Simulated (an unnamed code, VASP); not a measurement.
# InH2N in VASP and in the unnamed code

```
In N H
1.0
     3.54423    0.00000    0.00000
    -1.77211    3.06939    0.00000
     0.00000    0.00000   32.00000
In N H
1 1 2
Direct
  0.33333 0.66667 0.51251
  0.66667 0.33333 0.48766
  0.33333 0.66667 0.56639
  0.66667 0.33333 0.45563
```

The cell was built by a generator and needn't be a form met in nature.

Alike in both runs: functional PBE; dispersion D3(BJ); k mesh 9 × 9 × 1; occupations gaussian, width 0.02 eV; no spin polarisation.

The unnamed code relaxed the structure, and its values are those at the end. VASP's run is a single point on that final structure, the one shown.

|  | VASP | unnamed code |
| --- | --- | --- |
| version | VASP 6.6.1 | unnamed code |
| potentials or method | VASP PAW PBE potentials, release 64 (In_d, N, H) | scalar-relativistic, plane waves, PAW |
| plane-wave cutoff (eV) | 520 | 420 |
| valence electrons in the cell | 20 | 20 |

VASP gave:

```
gap on the k mesh at the Fermi level (eV) : 2.28
least direct gap on the mesh (eV)         : 2.28
rms of the force components (eV/Å)        : 0.017
```

Q: Which values does the unnamed code return?

A: gap on the k mesh at the Fermi level (eV): 2.28; least direct gap on the mesh (eV): 2.28; rms of the force components (eV/Å): 0.001.

With one functional, cell and mesh, what is left measures potentials, basis and numerics.

Caveats: spin-orbit coupling is left out, which moves the levels of the heavy elements. As with any semilocal functional, this PBE gap is likely too small.
